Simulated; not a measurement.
# Ga2SbP: how the settings move a single-point run

How sensitive is a single-point run of Ga2SbP to its settings? A reference run comes first, then three runs with altered input. The cell is built on a prototype (ordering on zincblende) and needn't be the phase found in nature.

Program: an electronic-structure code. Level of theory: reference: DFT, HSE06, plane waves, PAW. These are calculated values, not measurements.

3 further runs of the same task are left out: 2 for a known fault of the program, 1 that didn't finish.

### 1 The starting structure

The structure is trigonal, space group R3m (No. 160). The conventional cell has a = 4.100 Å, b = 4.100 Å, c = 20.136 Å, α = 90.00°, β = 90.00°, γ = 120.00°. Around P (site symmetry 3m) lie 4 Ga at 2.36 to 2.47 Å. Sb (site symmetry 3m) is surrounded by 4 Ga at 2.57 to 2.65 Å. Ga (site symmetry 3m) is surrounded by 3 P at 2.47 Å and 1 Sb at 2.65 Å. Around Ga (site symmetry 3m) lie 1 P at 2.36 Å and 3 Sb at 2.57 Å.

Structure file:

```
CELL_PARAMETERS angstrom
2.05021 1.18369 6.71188
-2.05021 1.18369 6.71188
0.00000 -2.36738 6.71188
ATOMIC_POSITIONS crystal
P 0.00031 0.00031 0.00031
Sb 0.50041 0.50041 0.50041
Ga 0.63198 0.63198 0.63198
Ga 0.11730 0.11730 0.11730
```

### 2 Reference

input.yaml reads:

```yaml
crystal:
  lattice:
    - [2.0502117293, 1.1836902938, 6.7118848941]
    - [-2.0502117293, 1.1836902938, 6.7118848941]
    - [0.0, -2.3673805876, 6.7118848941]
  atoms:
    - { symbol: P, position: [0.0003103518, 0.0003103518, 0.0003103518] }
    - { symbol: Sb, position: [0.5004053679, 0.5004053679, 0.5004053679] }
    - { symbol: Ga, position: [0.6319830142, 0.6319830142, 0.6319830142] }
    - { symbol: Ga, position: [0.1173012661, 0.1173012661, 0.1173012661] }
kpoints:
  mp_grid: { grid: [4, 4, 4] }
hamiltonian:
  xc: hse06
scf:
  occupations: { method: fermi_dirac, width: 0.02 }
  n_extra_bands: 5
output:
  forces: true
  stress: true
  eigenvalues: true
```

On the command line:

```bash
> dft run input.yaml --threads 4 --pin off --max-ram 3686MiB --backend cpu --events-out ev --progress --plain --runs-dir out
```

The program printed (excerpt; [...] marks lines left out):

```text
Warning: output.stress: scf.convergence.dr2_threshold = 1e-7 eV (the SCF's general default) is looser than the 4e-10 eV advised for a printed stress (1e-10 eV for each atom of the cell: 4). What an SCF threshold leaves in a stress goes as its square root, and in the free energy as the [...]
Warning: output.stress: scf.exx.energy_threshold = 1e-6 eV is looser than the 4e-8 eV advised for a stress under a hybrid functional (1e-8 eV for each atom of the cell: 4). Every SCF of the exchange loop can meet its threshold on dr2 while the loop round them stops early: no threshold on [...]
Warning: RAYON_NUM_THREADS=4 ignored (pool sized by the plan → 4); use --threads N
[...]
scf.n_extra_bands = 5 over 23 filled bands (N_el = 46.0): the run solves 28 bands
[...]
Pseudopotentials: kind: paw
Pseudopotential: P, paw, valence charge 5, recommended cutoff 420 eV (normal), P.paw
Pseudopotential: Sb, paw, valence charge 15, recommended cutoff 420 eV (normal), Sb.paw
Pseudopotential: Ga, paw, valence charge 13, recommended cutoff 420 eV (normal), Ga.paw
Functional definition: HSE06
[...]
Crystal: 4 atoms, lattice volume = 97.731 Å³
Basis set: ecut = 420 eV, 1901 PW (Γ), FFT grids on a1−a3, a2−a3, a3, exchange–correlation on 60×60×96 points (8 copies of the dense FFT grid, shifted against one another)
Bands: 28, of which v1, the nominal top of the filled ones, is band 23 counted from 1 (22 counted from 0)
Symmetry: 6 space group operations
Space group: R3m (ITA 160), of the structure as read, at distance tolerance 4.6e-5 Å
k-points: 13 of 64 (time reversal used)
[...]
SCF iter   1: F=—  HF=-14806.873394 eV  |F-HF|=—  |Δ(HF+E_count)|=         —  Δρ=2.00e-3  dr2=8.71e-3  ethr=1.77e-3  ⟨swp⟩=6.7  Hψ=1486  notcnv=0
[...]
Frozen-core exchange: fock
[...]
SCF 2 stopped early in 7 iterations: F = -14812.775708 eV  dr2 = 5.03e-6
[...]
hybrid outer 1: dexx = +2.385e-2 eV, tail = 8.97e-5 eV
[...]
Frozen-core exchange: fock
[...]
SCF iter   6: F=-14812.775447 eV  HF=-14812.775447 eV  |F-HF|=2.58e-10  |Δ(HF+E_count)|=   1.23e-9  Δρ=6.59e-7  dr2=5.96e-10  ethr=9.02e-12  ⟨swp⟩=3.9  Hψ=882  notcnv=0  defer=4
[...]
hybrid outer 2: dexx = +1.955e-6 eV, tail = 3.67e-8 eV, Δε = 4.15e-3 eV (about 1.07e-4 eV left of the loop's levels), ΔF = 4.93e-3 eV/Å (tail 7.67e-4)
hybrid SCF converged: 2 outer / 13 inner (+10 warm-up), last move |dexx| = 1.96e-6 eV, tail = 3.67e-8 eV
Stability not checked: this state was not tested for a lower state beside it, because the functional holds exact exchange (a hybrid, or Hartree-Fock), whose exchange loop this test does not read (fock_operator; see scf.lower_state_search)
Free energy (F): -14812.775447 eV
Frozen-core exchange: fock
[...]
E sigma→0 (E₀):  -14812.775348 eV
Entropy (-TS):   -0.000197 eV (-0.049 meV/atom)
Fermi energy:    7.665934 eV
[...]
--- Forces (eV/Å), atoms counted from 1 ---
  atom   1  P      0.00000000     0.00000000    -0.01996330
  atom   2  Sb     0.00000000    -0.00000000     0.00780701
  atom   3  Ga    -0.00000000     0.00000000    -0.03857996
  atom   4  Ga    -0.00000000    -0.00000000     0.05069738
[...]
--- Stress (GPa, compression-positive) ---
        0.650239       0.000000       0.000000
        0.000000       0.650239      -0.000000
        0.000000      -0.000000      -0.129890
  P = ⅓ Tr σ = 0.3902 GPa (3.902 kbar)
--- Band table (eV; the first three rows and the last of 13) ---
[...]
```

Run time: 41 s. Hardware: 4 threads of an Arm CPU, shared host; peak memory 1.7 GiB.

### 3 Changing settings: xc pbe

input.yaml: that of step 2 with these lines changed.

```diff
@@ -13,3 +13,3 @@
 hamiltonian:
-  xc: hse06
+  xc: pbe
 scf:
```

On the command line:

```bash
> dft run input.yaml --threads 4 --pin off --max-ram 3686MiB --backend cpu --events-out ev --progress --plain --runs-dir out
```

The program printed (excerpt; [...] marks lines left out):

```text
Warning: RAYON_NUM_THREADS=4 ignored (pool sized by the plan → 4); use --threads N
[...]
scf.n_extra_bands = 5 over 23 filled bands (N_el = 46.0): the run solves 28 bands
[...]
[... 4 set-up lines as earlier in the session ...]
Functional definition: PBE
[...]
Crystal: 4 atoms, lattice volume = 97.731 Å³
Basis set: ecut = 420 eV, 1901 PW (Γ), FFT grids on a1−a3, a2−a3, a3, exchange–correlation on 60×60×96 points (8 copies of the dense FFT grid, shifted against one another)
Bands: 28, of which v1, the nominal top of the filled ones, is band 23 counted from 1 (22 counted from 0)
[... 1 set-up line as earlier in the session ...]
[...]
SCF iter   1: F=—  HF=-14806.876800 eV  |F-HF|=—  |Δ(HF+E_count)|=         —  Δρ=2.06e-3  dr2=7.91e-3  ethr=1.77e-3  ⟨swp⟩=7.1  Hψ=1745  notcnv=0
[...]
SCF iter   7: F=-14806.872637 eV  HF=-14806.872637 eV  |F-HF|=5.78e-9  |Δ(HF+E_count)|=   1.56e-7  Δρ=2.59e-6  dr2=7.85e-9  ethr=2.17e-10  ⟨swp⟩=9.0  Hψ=1772  notcnv=0
[...]
SCF converged after 7 iterations
Free energy (F): -14806.872637 eV
[...]
E sigma→0 (E₀):  -14806.871940 eV
Entropy (-TS):   -0.001395 eV (-0.349 meV/atom)
Fermi energy:    7.879025 eV
[...]
--- Forces (eV/Å), atoms counted from 1 ---
  atom   1  P      0.00000000     0.00000000    -0.08448157
  atom   2  Sb     0.00000000     0.00000000     0.11068308
  atom   3  Ga    -0.00000000     0.00000000     0.11691107
  atom   4  Ga    -0.00000000    -0.00000000    -0.14310393
[...]
--- Stress (GPa, compression-positive) ---
        2.796448       0.000000       0.000000
        0.000000       2.796448      -0.000000
        0.000000      -0.000000       1.819257
  P = ⅓ Tr σ = 2.4707 GPa (24.707 kbar)
--- Band table (eV; the first three rows and the last of 13) ---
[... band rows left out ...]
[...]
```

Wall time 1.2 s (4 threads of an Arm CPU, shared host); peak memory 0.37 GiB.

After a change of functional the difference of the totals has no physical meaning; the pressure goes from 0.4 to 2.5 GPa, the gap on the mesh closes (it was 0.15 eV) and the largest force goes from 0.05 to 0.14 eV/Å. At this fixed cell a higher pressure means that this functional prefers a larger volume than the reference. Cost: 7 SCF cycles against 23, 1.2 s against 41 s.

### 4 Variant: exchange pbe, correlation pbe, coeff 1.0, omega 0.5

input.yaml: that of step 2 with these lines changed.

```diff
@@ -13,3 +13,3 @@
 hamiltonian:
-  xc: hse06
+  xc: { exchange: pbe, correlation: pbe, exx: { coeff: 1.0, omega: 0.5 } }
 scf:
```

On the command line:

```bash
> dft run input.yaml --threads 4 --pin off --max-ram 3686MiB --backend cpu --events-out ev --progress --plain --runs-dir out
```

The program printed (excerpt; [...] marks lines left out):

```text
Warning: output.stress: scf.convergence.dr2_threshold = 1e-7 eV (the SCF's general default) is looser than the 4e-10 eV advised for a printed stress (1e-10 eV for each atom of the cell: 4). What an SCF threshold leaves in a stress goes as its square root, and in the free energy as the [...]
Warning: output.stress: scf.exx.energy_threshold = 1e-6 eV is looser than the 4e-8 eV advised for a stress under a hybrid functional (1e-8 eV for each atom of the cell: 4). Every SCF of the exchange loop can meet its threshold on dr2 while the loop round them stops early: no threshold on [...]
Warning: RAYON_NUM_THREADS=4 ignored (pool sized by the plan → 4); use --threads N
[...]
scf.n_extra_bands = 5 over 23 filled bands (N_el = 46.0): the run solves 28 bands
[...]
[... 4 set-up lines as earlier in the session ...]
Functional definition: unnamed
[...]
Crystal: 4 atoms, lattice volume = 97.731 Å³
[...]
Frozen-core exchange: fock
[...]
SCF iter   5: F=-14830.568462 eV  HF=-14830.568462 eV  |F-HF|=3.27e-11  |Δ(HF+E_count)|=  8.73e-11  Δρ=1.19e-7  dr2=4.07e-11  ethr=1.00e-12  ⟨swp⟩=3.5  Hψ=755  notcnv=0
[...]
hybrid outer 4: dexx = +6.726e-8 eV, tail = 4.72e-9 eV, Δε = 1.80e-4 eV (about 1.95e-5 eV left of the loop's levels), ΔF = 1.04e-3 eV/Å (tail 4.36e-4)
hybrid SCF converged: 4 outer / 23 inner (+10 warm-up), last move |dexx| = 6.73e-8 eV, tail = 4.72e-9 eV
Stability not checked: this state was not tested for a lower state beside it, because the functional holds exact exchange (a hybrid, or Hartree-Fock), whose exchange loop this test does not read (fock_operator; see scf.lower_state_search)
Free energy (F): -14830.568462 eV
Frozen-core exchange: fock
[...]
E sigma→0 (E₀):  -14830.568462 eV
Fermi energy:    7.725600 eV
[...]
--- Forces (eV/Å), atoms counted from 1 ---
  atom   1  P      0.00000000     0.00000000    -0.01950800
  atom   2  Sb     0.00000000    -0.00000000    -0.02220534
  atom   3  Ga    -0.00000000     0.00000000    -0.06874838
  atom   4  Ga    -0.00000000     0.00000000     0.11044080
[...]
--- Stress (GPa, compression-positive) ---
       -1.000769       0.000000       0.000000
        0.000000      -1.000769      -0.000000
        0.000000      -0.000000      -1.643535
  P = ⅓ Tr σ = -1.2150 GPa (-12.150 kbar)
--- Band table (eV; the first three rows and the last of 13) ---
[...]
```

Wall time 52 s (4 threads of an Arm CPU, shared host); peak memory 1.7 GiB.

A change of functional puts the total energy on another scale; the pressure goes from 0.4 to -1.2 GPa, the gap on the mesh goes from 0.15 to 0.90 eV and the largest force goes from 0.05 to 0.11 eV/Å. At this fixed cell a lower pressure means that this functional prefers a smaller volume than the reference.

### 5 Changing settings: ecutwfc 350

input.yaml: that of step 2 with these lines changed.

```diff
@@ -21 +21,3 @@
   eigenvalues: true
+basis:
+  ecutwfc: 350
```

On the command line:

```bash
> dft run input.yaml --threads 4 --pin off --max-ram 3686MiB --backend cpu --events-out ev --progress --plain --runs-dir out
```

The program printed (excerpt; [...] marks lines left out):

```text
Warning: basis.ecutwfc = 350 eV is below the records' recommended 420 eV, and the density's cutoff is lower with it unless basis.ecutrho_ratio is high enough to keep the records' density cutoff: compare with a run at a higher cutoff
Warning: output.stress: scf.convergence.dr2_threshold = 1e-7 eV (the SCF's general default) is looser than the 4e-10 eV advised for a printed stress (1e-10 eV for each atom of the cell: 4). What an SCF threshold leaves in a stress goes as its square root, and in the free energy as the [...]
Warning: output.stress: scf.exx.energy_threshold = 1e-6 eV is looser than the 4e-8 eV advised for a stress under a hybrid functional (1e-8 eV for each atom of the cell: 4). Every SCF of the exchange loop can meet its threshold on dr2 while the loop round them stops early: no threshold on [...]
Warning: RAYON_NUM_THREADS=4 ignored (pool sized by the plan → 4); use --threads N
[...]
scf.n_extra_bands = 5 over 23 filled bands (N_el = 46.0): the run solves 28 bands
[...]
[... 4 set-up lines as earlier in the session ...]
[...]
hybrid outer 1: dexx = +2.371e-2 eV, tail = 9.11e-5 eV
[...]
Frozen-core exchange: fock
[...]
SCF iter   6: F=-14812.753416 eV  HF=-14812.753416 eV  |F-HF|=2.55e-10  |Δ(HF+E_count)|=   1.17e-9  Δρ=5.57e-7  dr2=3.92e-10  ethr=8.55e-12  ⟨swp⟩=4.1  Hψ=967  notcnv=0  defer=5
[...]
hybrid outer 2: dexx = +1.766e-6 eV, tail = 3.67e-8 eV, Δε = 3.23e-3 eV (about 8.60e-5 eV left of the loop's levels), ΔF = 5.15e-3 eV/Å (tail 7.76e-4)
hybrid SCF converged: 2 outer / 12 inner (+10 warm-up), last move |dexx| = 1.77e-6 eV, tail = 3.67e-8 eV
Stability not checked: this state was not tested for a lower state beside it, because the functional holds exact exchange (a hybrid, or Hartree-Fock), whose exchange loop this test does not read (fock_operator; see scf.lower_state_search)
Free energy (F): -14812.753416 eV
Frozen-core exchange: fock
[...]
E sigma→0 (E₀):  -14812.753318 eV
Entropy (-TS):   -0.000196 eV (-0.049 meV/atom)
Fermi energy:    7.668046 eV
[...]
--- Forces (eV/Å), atoms counted from 1 ---
  atom   1  P      0.00000000     0.00000000    -0.01905354
  atom   2  Sb     0.00000000    -0.00000000     0.00897514
  atom   3  Ga    -0.00000000     0.00000000    -0.03912379
  atom   4  Ga    -0.00000000    -0.00000000     0.04916909
[...]
--- Stress (GPa, compression-positive) ---
        0.699874       0.000000       0.000000
        0.000000       0.699874      -0.000000
        0.000000      -0.000000      -0.101448
  P = ⅓ Tr σ = 0.4328 GPa (4.328 kbar)
--- Band table (eV; the first three rows and the last of 13) ---
[...]
```

It took 29 s on 4 threads of an Arm CPU, shared host; peak memory 1.4 GiB.

Changing the cutoff moves the energy by +5.5 meV/atom. The lower cutoff gives the higher energy: the smaller basis describes the state less well. The log warns that the cutoff is under what these potentials recommend, so the shift is basis error.

### 6 Side by side

```tsv
run	ending	energy change	pressure (GPa)	gap (eV)	force (eV/Å)	cycles	time
reference	converged	0	0.4	0.15	0.05	23	41 s
1: xc pbe	converged	not comparable	2.5	0.00	0.14	7	1.2 s
2: exchange pbe, correlation pbe, coeff 1.0, omega 0.5	converged	not comparable	-1.2	0.90	0.11	33	52 s
3: ecutwfc 350	converged	+5.5 meV/atom	0.4	0.15	0.05	22	29 s
```

Residual by cycle in the longest SCF loop of each run; runs are numbered as in the table. The quantity is the density residual dr2, in eV.

```tsv
cycle	reference	run 1	run 2	run 3
1	0.00871	0.00791	0.0138	0.00877
2	0.0086	0.00827	0.0117	0.00863
3	4.4e-4	8.8e-4	6.3e-4	4.7e-4
4	1.1e-4	1.3e-5	9.3e-5	1.3e-4
5	6.9e-6	1.6e-6	1.6e-5	7.3e-6
6	9.9e-7	2.4e-7	1.5e-6	9.4e-7
7	9.9e-8	7.9e-9	2.3e-7	2.7e-7
8	7.1e-9	-	2.0e-8	5.6e-8
9	1.1e-9	-	2.2e-9	2.1e-9
10	1.2e-10	-	2.4e-10	1.7e-10
```

**Reading.** «ecutwfc 350» moves the energy by +5.5 meV/atom. Run 3 ran under the cutoff that the potentials recommend, as the log warns, so basis error is mixed into its values. Of the variants the dearest is «exchange pbe, correlation pbe, coeff 1.0, omega 0.5» (52 s), the cheapest «xc pbe» (1.2 s), on a shared host.
